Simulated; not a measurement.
# EuBr3 (BiF3 type): the equilibrium volume

Aim: the volume at which the pressure of EuBr3 (BiF3 type) vanishes. This structure was made by substitution into a known type, so it needn't be the compound's stable form.

Computed with an electronic-structure code (DFT PBE, scalar-relativistic, plane waves, PAW, unless a step's input says otherwise).

3 further runs of the same task are left out: 3 that didn't finish. Runs told in other sessions of the task aren't counted.

### Step 1. Starting point

Symmetry: Fm-3m, No. 225, cubic system. Conventional cell: a = 6.787 Å, b = 6.787 Å, c = 6.787 Å, α = 90.00°, β = 90.00°, γ = 90.00°. Around Eu (site symmetry m-3m) lie 8 Br at 2.94 Å. Br (site symmetry m-3m) has 8 Br at 2.94 Å in its first shell of neighbours. Around Br (site symmetry -43m) lie 4 Eu at 2.94 Å and 4 Br at 2.94 Å.

Structure file:

```xyz
4
Lattice="0.0000 3.3935 3.3935 3.3935 0.0000 3.3935 3.3935 3.3935 0.0000" Properties=species:S:1:pos:R:3 pbc="T T T"
Eu    0.0000    0.0000    0.0000
Br    3.3935    3.3935    3.3935
Br    1.6968    1.6968    1.6968
Br    5.0903    5.0903    5.0903
```

The moments start at Eu 6.00 μB.

### Step 2. The first run

Input file input.yaml:

```yaml
crystal:
  lattice:
    - [0.0, 3.3935453534, 3.3935453534]
    - [3.3935453534, 0.0, 3.3935453534]
    - [3.3935453534, 3.3935453534, 0.0]
  atoms:
    - { symbol: Eu, position: [0.0, 0.0, 0.0], spin: 6.0 }
    - { symbol: Br, position: [0.5, 0.5, 0.5] }
    - { symbol: Br, position: [0.25, 0.25, 0.25] }
    - { symbol: Br, position: [0.75, 0.75, 0.75] }
basis:
  ecutwfc: 420
  ecutrho_ratio: 4
kpoints:
  mp_grid: { grid: [10, 10, 10] }
hamiltonian:
  xc: pbe
scf:
  occupations: { method: gaussian, width: 0.05 }
output:
  forces: true
  stress: true
  eigenvalues: true
  populations: true
magnetization:
  spin_polarized: true
```

Started as:

```sh
$ dft run input.yaml --threads 2 --pin off --max-ram 2662MiB --backend cpu --events-out ev --progress --plain --runs-dir out
```

The program printed, cut to the lines that bear on the results:

```text
Warning: where an SCF of this run starts from atoms to list the orders of its open shells, Eu (site 0, from 0) starts with 6.32 μB on its 4f shell, in the place of the 6.00 μB that the deck gives it: an open f shell starts with all that it can hold by Hund's first rule. To start from [...]
Warning: RAYON_NUM_THREADS=2 ignored (pool sized by the plan → 2); use --threads N
Eu: projections on atomic orbitals take those of the free atom [Kr 4d10] 4f7 5s2 5p6 5d0 6s2, of charge +0.00 (hamiltonian.pseudopotentials.projection_atoms); the dataset's partial waves leave at most 1.0e-3 of an orbital's norm unspanned inside its sphere
[...]
Pseudopotentials: kind: paw
Pseudopotential: Eu, paw, valence charge 17, recommended cutoff 420 eV (normal), Eu.paw
Pseudopotential: Br, paw, valence charge 7, recommended cutoff 420 eV (normal), Br.paw
Functional definition: PBE
[...]
Crystal: 4 atoms, lattice volume = 78.161 Å³
Basis set: ecut = 420 eV, 1471 PW (Γ), exchange–correlation on 72×72×72 points (8 copies of the dense FFT grid, shifted against one another)
Bands: 27, of which v1, the nominal top of the filled ones, is band 19 counted from 1 (18 counted from 0)
Symmetry: 48 space group operations
Space group: Fm-3m (ITA 225), of the structure as read, at distance tolerance 4.3e-5 Å
Magnetic group: BNS 225.116 (UNI 1618), of the structure as read, at distance tolerance 4.3e-5 Å
k-points: 47 of 1000
[...]
Starting moments: Σ|m| = 6 μB on 1 of 4 sites
[...]
spin=Collinear: Kerker preconditioning applied to the charge; magnetization (m = ρ↑ − ρ↓) channel mixes plain (no charge-response kernel on spin).
[...]
SCF iter  11: F=-17119.116117 eV  HF=-17119.116117 eV  |F-HF|=1.11e-8  |Δ(HF+E_count)|=   1.23e-8  Δρ=3.35e-6 (↑3.35e-6 ↓3.59e-7)  dr2=1.12e-8  dr2_m=1.93e-9  M=6.000 μB ∫|m|=7.090 μB  ethr=3.12e-11  ⟨swp⟩=4.2  Hψ=9648  notcnv=0
[...]
SCF converged after 11 iterations
Magnetization: 6.0000 μB (22.0000 up, 16.0000 down)
Absolute magnetization: 7.0873 μB (∫|ρ↑−ρ↓|, with the PAW one-centre terms)
Spin contamination: 0.4135 ħ² per cell (⟨S²⟩ above its minimum at these occupations)
Per-site moments (μB) at R_I (Å): [(6.442803006955499, 1.2122948000373543), (-0.24770318043633396, 1.2122948000373541), (-0.13152906466400652, 1.2122948000373543), (-0.13152906466400718, 1.2122948000373541)]
Free energy (F): -17119.116117 eV
[...]
E sigma→0 (E₀):  -17119.114212 eV
Entropy (-TS):   -0.003810 eV (-0.953 meV/atom)
Fermi energy:    11.791546 eV
[...]
--- Forces (eV/Å), atoms counted from 1 ---
  atom   1  Eu    -0.00000000     0.00000000    -0.00000000
  atom   2  Br     0.00000000    -0.00000000     0.00000000
  atom   3  Br     0.00000000     0.00000000    -0.00000000
  atom   4  Br     0.00000000    -0.00000000    -0.00000000
[...]
--- Stress (GPa, compression-positive) ---
       27.900925       0.000000      -0.000000
        0.000000      27.900925       0.000000
       -0.000000      -0.000000      27.900925
  P = ⅓ Tr σ = 27.9009 GPa (279.009 kbar)
--- Band table (eV; the first three rows and the last of 94) ---
[... band rows left out ...]
[...]
--- Löwdin populations: 4 sites ---
  site symbol       q [e]    m [muB]
     0     Eu     17.1013     6.5669
     1     Br      7.0324    -0.2897
     2     Br      6.8433    -0.1455
     3     Br      6.8433    -0.1455
  spilling = 0.004727 (of n_electrons = 38.000000)
```

It took 12 s on 2 threads of Arm Neoverse V2, shared host; peak memory 0.49 GiB.

In short: volume 19.540 Å³/atom, pressure 27.90 GPa, metallic, spin moments in the atoms' spheres Eu 6.44; Br -0.25, -0.13 μB.

### Step 3. Stepping to 21.885 Å³/atom

Edit input.yaml of step 2 so:

```diff
@@ -2,7 +2,7 @@
   lattice:
-    - [0.0, 3.3935453534, 3.3935453534]
-    - [3.3935453534, 0.0, 3.3935453534]
-    - [3.3935453534, 3.3935453534, 0.0]
+    - [0.0, 3.5241928464, 3.5241928464]
+    - [3.5241928464, 0.0, 3.5241928464]
+    - [3.5241928464, 3.5241928464, 0.0]
   atoms:
-    - { symbol: Eu, position: [0.0, 0.0, 0.0], spin: 6.0 }
+    - { symbol: Eu, position: [0.0, 0.0, 0.0], spin: 7.09 }
     - { symbol: Br, position: [0.5, 0.5, 0.5] }
```

Started as:

```sh
$ dft run input.yaml --threads 2 --pin off --max-ram 2662MiB --backend cpu --events-out ev --progress --plain --runs-dir out
```

The program printed, cut to the lines that bear on the results:

```text
Warning: where an SCF of this run starts from atoms to list the orders of its open shells, Eu (site 0, from 0) starts with 6.32 μB on its 4f shell and 0.68 μB on its 5d shell, in the place of the 7.09 μB that the deck gives it: its open shells can hold no more by Hund's first rule. To [...]
Warning: RAYON_NUM_THREADS=2 ignored (pool sized by the plan → 2); use --threads N
Eu: projections on atomic orbitals take those of the free atom [Kr 4d10] 4f7 5s2 5p6 5d0 6s2, of charge +0.00 (hamiltonian.pseudopotentials.projection_atoms); the dataset's partial waves leave at most 1.0e-3 of an orbital's norm unspanned inside its sphere
[...]
Pseudopotentials: kind: paw
Pseudopotential: Eu, paw, valence charge 17, recommended cutoff 420 eV (normal), Eu.paw
Pseudopotential: Br, paw, valence charge 7, recommended cutoff 420 eV (normal), Br.paw
Functional definition: PBE
[...]
Crystal: 4 atoms, lattice volume = 87.540 Å³
[...]
Per-site moments (μB) at R_I (Å): [(6.5117807067092865, 1.2589667197873387), (-0.2850552334549532, 1.2589667197873387), (-0.14047914799749925, 1.2589667197873387), (-0.1404791479974992, 1.2589667197873387)]
Free energy (F): -17120.322556 eV
[...]
E sigma→0 (E₀):  -17120.320621 eV
Entropy (-TS):   -0.003869 eV (-0.967 meV/atom)
Fermi energy:    9.822593 eV
[...]
--- Forces (eV/Å), atoms counted from 1 ---
  atom   1  Eu    -0.00000000     0.00000000     0.00000000
  atom   2  Br     0.00000000     0.00000000     0.00000000
  atom   3  Br    -0.00000000    -0.00000000    -0.00000000
  atom   4  Br     0.00000000     0.00000000     0.00000000
[...]
--- Stress (GPa, compression-positive) ---
       14.501560       0.000000       0.000000
        0.000000      14.501560      -0.000000
       -0.000000       0.000000      14.501560
  P = ⅓ Tr σ = 14.5016 GPa (145.016 kbar)
--- Band table (eV; the first three rows and the last of 94) ---
[... band rows left out ...]
[...]
--- Löwdin populations: 4 sites ---
  site symbol       q [e]    m [muB]
     0     Eu     16.8866     6.6209
     1     Br      7.0874    -0.3274
     2     Br      6.9359    -0.1544
     3     Br      6.9359    -0.1544
  spilling = 0.004056 (of n_electrons = 38.000000)
```

Run time: 13 s. Hardware: 2 threads of Arm Neoverse V2, shared host; peak memory 0.51 GiB.

In short: volume 21.885 Å³/atom, pressure 14.50 GPa, no gap, spin moments in the atoms' spheres Eu 6.51; Br -0.29, -0.14 μB.

### Step 4. Volume 24.511 Å³/atom

Edit input.yaml of step 3 so:

```diff
@@ -2,7 +2,7 @@
   lattice:
-    - [0.0, 3.5241928464, 3.5241928464]
-    - [3.5241928464, 0.0, 3.5241928464]
-    - [3.5241928464, 3.5241928464, 0.0]
+    - [0.0, 3.6598701137, 3.6598701137]
+    - [3.6598701137, 0.0, 3.6598701137]
+    - [3.6598701137, 3.6598701137, 0.0]
   atoms:
-    - { symbol: Eu, position: [0.0, 0.0, 0.0], spin: 7.09 }
+    - { symbol: Eu, position: [0.0, 0.0, 0.0], spin: 7.16 }
     - { symbol: Br, position: [0.5, 0.5, 0.5] }
```

Started as:

```sh
$ dft run input.yaml --threads 2 --pin off --max-ram 2662MiB --backend cpu --events-out ev --progress --plain --runs-dir out
```

The program printed, cut to the lines that bear on the results:

```text
Warning: where an SCF of this run starts from atoms to list the orders of its open shells, Eu (site 0, from 0) starts with 6.32 μB on its 4f shell and 0.68 μB on its 5d shell, in the place of the 7.16 μB that the deck gives it: its open shells can hold no more by Hund's first rule. To [...]
Warning: RAYON_NUM_THREADS=2 ignored (pool sized by the plan → 2); use --threads N
Eu: projections on atomic orbitals take those of the free atom [Kr 4d10] 4f7 5s2 5p6 5d0 6s2, of charge +0.00 (hamiltonian.pseudopotentials.projection_atoms); the dataset's partial waves leave at most 1.0e-3 of an orbital's norm unspanned inside its sphere
[...]
Pseudopotentials: kind: paw
Pseudopotential: Eu, paw, valence charge 17, recommended cutoff 420 eV (normal), Eu.paw
Pseudopotential: Br, paw, valence charge 7, recommended cutoff 420 eV (normal), Br.paw
Functional definition: PBE
[...]
Crystal: 4 atoms, lattice volume = 98.045 Å³
[...]
Per-site moments (μB) at R_I (Å): [(6.57795228272226, 1.3074354533689523), (-0.32573689574126313, 1.307435453368952), (-0.14831616980496748, 1.3074354533689523), (-0.1483161698049663, 1.307435453368952)]
Free energy (F): -17120.962562 eV
[...]
E sigma→0 (E₀):  -17120.960496 eV
Entropy (-TS):   -0.004132 eV (-1.033 meV/atom)
Fermi energy:    8.069165 eV
[...]
--- Forces (eV/Å), atoms counted from 1 ---
  atom   1  Eu    -0.00000000     0.00000000    -0.00000000
  atom   2  Br     0.00000000    -0.00000000     0.00000000
  atom   3  Br    -0.00000000     0.00000000    -0.00000000
  atom   4  Br     0.00000000     0.00000000    -0.00000000
[...]
--- Stress (GPa, compression-positive) ---
        5.838779       0.000000      -0.000000
       -0.000000       5.838779      -0.000000
       -0.000000       0.000000       5.838779
  P = ⅓ Tr σ = 5.8388 GPa (58.388 kbar)
--- Band table (eV; the first three rows and the last of 94) ---
[... band rows left out ...]
[...]
--- Löwdin populations: 4 sites ---
  site symbol       q [e]    m [muB]
     0     Eu     16.6916     6.6744
     1     Br      7.1310    -0.3677
     2     Br      7.0215    -0.1617
     3     Br      7.0215    -0.1617
  spilling = 0.003538 (of n_electrons = 38.000000)
```

It took 19 s on 2 threads of Arm Neoverse V2, shared host; peak memory 0.51 GiB.

In short: volume 24.511 Å³/atom, pressure 5.84 GPa, a metal on this mesh, spin moments in the atoms' spheres Eu 6.58; Br -0.33, -0.15 μB.

### Step 5. Stepping to 27.453 Å³/atom

Edit input.yaml of step 4 so:

```diff
@@ -2,7 +2,7 @@
   lattice:
-    - [0.0, 3.6598701137, 3.6598701137]
-    - [3.6598701137, 0.0, 3.6598701137]
-    - [3.6598701137, 3.6598701137, 0.0]
+    - [0.0, 3.8007707958, 3.8007707958]
+    - [3.8007707958, 0.0, 3.8007707958]
+    - [3.8007707958, 3.8007707958, 0.0]
   atoms:
-    - { symbol: Eu, position: [0.0, 0.0, 0.0], spin: 7.16 }
+    - { symbol: Eu, position: [0.0, 0.0, 0.0], spin: 7.24 }
     - { symbol: Br, position: [0.5, 0.5, 0.5] }
```

Started as:

```sh
$ dft run input.yaml --threads 2 --pin off --max-ram 2662MiB --backend cpu --events-out ev --progress --plain --runs-dir out
```

The program printed, cut to the lines that bear on the results:

```text
Warning: where an SCF of this run starts from atoms to list the orders of its open shells, Eu (site 0, from 0) starts with 6.32 μB on its 4f shell and 0.68 μB on its 5d shell, in the place of the 7.24 μB that the deck gives it: its open shells can hold no more by Hund's first rule. To [...]
Warning: RAYON_NUM_THREADS=2 ignored (pool sized by the plan → 2); use --threads N
Eu: projections on atomic orbitals take those of the free atom [Kr 4d10] 4f7 5s2 5p6 5d0 6s2, of charge +0.00 (hamiltonian.pseudopotentials.projection_atoms); the dataset's partial waves leave at most 1.0e-3 of an orbital's norm unspanned inside its sphere
[...]
Pseudopotentials: kind: paw
Pseudopotential: Eu, paw, valence charge 17, recommended cutoff 420 eV (normal), Eu.paw
Pseudopotential: Br, paw, valence charge 7, recommended cutoff 420 eV (normal), Br.paw
Functional definition: PBE
[...]
Crystal: 4 atoms, lattice volume = 109.811 Å³
[...]
Per-site moments (μB) at R_I (Å): [(6.641388321017385, 1.3577701760389789), (-0.36827677390398456, 1.3577701760389789), (-0.15524480732791673, 1.3577701760389789), (-0.15524480732791662, 1.3577701760389789)]
Free energy (F): -17121.173958 eV
[...]
E sigma→0 (E₀):  -17121.171673 eV
Entropy (-TS):   -0.004569 eV (-1.142 meV/atom)
Fermi energy:    6.510584 eV
[...]
--- Forces (eV/Å), atoms counted from 1 ---
  atom   1  Eu    -0.00000000     0.00000000    -0.00000000
  atom   2  Br     0.00000000    -0.00000000     0.00000000
  atom   3  Br     0.00000000     0.00000000    -0.00000000
  atom   4  Br     0.00000000     0.00000000     0.00000000
[...]
--- Stress (GPa, compression-positive) ---
        0.470438       0.000000       0.000000
        0.000000       0.470438      -0.000000
        0.000000       0.000000       0.470438
  P = ⅓ Tr σ = 0.4704 GPa (4.704 kbar)
--- Band table (eV; the first three rows and the last of 94) ---
[... band rows left out ...]
[...]
--- Löwdin populations: 4 sites ---
  site symbol       q [e]    m [muB]
     0     Eu     16.5153     6.7270
     1     Br      7.1648    -0.4091
     2     Br      7.1003    -0.1679
     3     Br      7.1003    -0.1679
  spilling = 0.003141 (of n_electrons = 38.000000)
```

Run time: 16 s. Hardware: 2 threads of Arm Neoverse V2, shared host; peak memory 0.52 GiB.

Read off: volume 27.453 Å³/atom, pressure 0.47 GPa, metallic, spin moments in the atoms' spheres Eu 6.64; Br -0.37, -0.16 μB.

### Step 6. Next volume: 27.822 Å³/atom

Edit input.yaml of step 5 so:

```diff
@@ -2,7 +2,7 @@
   lattice:
-    - [0.0, 3.8007707958, 3.8007707958]
-    - [3.8007707958, 0.0, 3.8007707958]
-    - [3.8007707958, 3.8007707958, 0.0]
+    - [0.0, 3.8177193747, 3.8177193747]
+    - [3.8177193747, 0.0, 3.8177193747]
+    - [3.8177193747, 3.8177193747, 0.0]
   atoms:
-    - { symbol: Eu, position: [0.0, 0.0, 0.0], spin: 7.24 }
+    - { symbol: Eu, position: [0.0, 0.0, 0.0], spin: 7.31 }
     - { symbol: Br, position: [0.5, 0.5, 0.5] }
```

Started as:

```sh
$ dft run input.yaml --threads 2 --pin off --max-ram 2662MiB --backend cpu --events-out ev --progress --plain --runs-dir out
```

The program printed, cut to the lines that bear on the results:

```text
Warning: where an SCF of this run starts from atoms to list the orders of its open shells, Eu (site 0, from 0) starts with 6.32 μB on its 4f shell and 0.68 μB on its 5d shell, in the place of the 7.31 μB that the deck gives it: its open shells can hold no more by Hund's first rule. To [...]
Warning: RAYON_NUM_THREADS=2 ignored (pool sized by the plan → 2); use --threads N
Eu: projections on atomic orbitals take those of the free atom [Kr 4d10] 4f7 5s2 5p6 5d0 6s2, of charge +0.00 (hamiltonian.pseudopotentials.projection_atoms); the dataset's partial waves leave at most 1.0e-3 of an orbital's norm unspanned inside its sphere
[...]
Pseudopotentials: kind: paw
Pseudopotential: Eu, paw, valence charge 17, recommended cutoff 420 eV (normal), Eu.paw
Pseudopotential: Br, paw, valence charge 7, recommended cutoff 420 eV (normal), Br.paw
Functional definition: PBE
[...]
Crystal: 4 atoms, lattice volume = 111.286 Å³
[...]
Per-site moments (μB) at R_I (Å): [(6.648717951020884, 1.3638248097417247), (-0.37335922583494463, 1.3638248097417247), (-0.1560221831422705, 1.363824809741725), (-0.15602218314227137, 1.3638248097417247)]
Free energy (F): -17121.176122 eV
[...]
E sigma→0 (E₀):  -17121.173799 eV
Entropy (-TS):   -0.004647 eV (-1.162 meV/atom)
Fermi energy:    6.338926 eV
[...]
--- Forces (eV/Å), atoms counted from 1 ---
  atom   1  Eu     0.00000000     0.00000000     0.00000000
  atom   2  Br     0.00000000    -0.00000000     0.00000000
  atom   3  Br     0.00000000     0.00000000    -0.00000000
  atom   4  Br     0.00000000     0.00000000     0.00000000
[...]
--- Stress (GPa, compression-positive) ---
        0.002844       0.000000      -0.000000
        0.000000       0.002844       0.000000
        0.000000      -0.000000       0.002844
  P = ⅓ Tr σ = 0.0028 GPa (0.028 kbar)
--- Band table (eV; the first three rows and the last of 94) ---
[... band rows left out ...]
[...]
--- Löwdin populations: 4 sites ---
  site symbol       q [e]    m [muB]
     0     Eu     16.4958     6.7332
     1     Br      7.1682    -0.4140
     2     Br      7.1091    -0.1686
     3     Br      7.1091    -0.1686
  spilling = 0.003101 (of n_electrons = 38.000000)
```

It took 16 s on 2 threads of Arm Neoverse V2, shared host; peak memory 0.54 GiB.

In short: volume 27.822 Å³/atom, pressure 0.00 GPa, no gap, spin moments in the atoms' spheres Eu 6.65; Br -0.37, -0.16 μB.

### Step 7. Pressure against volume so far

```
step  level      mesh  relaxed  volume (Å³/atom)  pressure (GPa)
   2    PBE  10×10×10  nothing            19.540           27.90
   3    PBE  10×10×10  nothing            21.885           14.50
   4    PBE  10×10×10  nothing            24.511            5.84
   5    PBE  10×10×10  nothing            27.453            0.47
   6    PBE  10×10×10  nothing            27.822            0.00
```

The cell before and after:

| cell as typed | before | after | change |
| --- | --- | --- | --- |
| a (Å) | 4.799 | 5.399 | +12.5 % |
| b (Å) | 4.799 | 5.399 | +12.5 % |
| c (Å) | 4.799 | 5.399 | +12.5 % |
| volume (Å³/atom) | 19.540 | 27.822 | +42.4 % |
| shortest distance (Å) | 2.939 | 3.306 | +12.5 % |
| space group | Fm-3m | Fm-3m | same |

### Step 8. What came out

| quantity | value |
| --- | --- |
| volume | 27.822 Å³/atom |
| pressure | 0.00 GPa |
| conventional cell | a = 7.635 Å, b = 7.635 Å, c = 7.635 Å, α = 90.00°, β = 90.00°, γ = 90.00° |
| gap on the mesh | none (metal) |
| spin moments in spheres | Eu 6.65; Br -0.37, -0.16 μB |

**Reading.** From the first run shown, the volume went from 19.54 to 27.82 Å³/atom (+42.4 %) in 5 runs, where the pressure is zero within 0.01 GPa. No U or exact exchange acts on the open f shell of Eu, so the metal found here may be the functional's error. Spin–orbit coupling is left out, though the cell holds Eu; it splits the 4f levels.
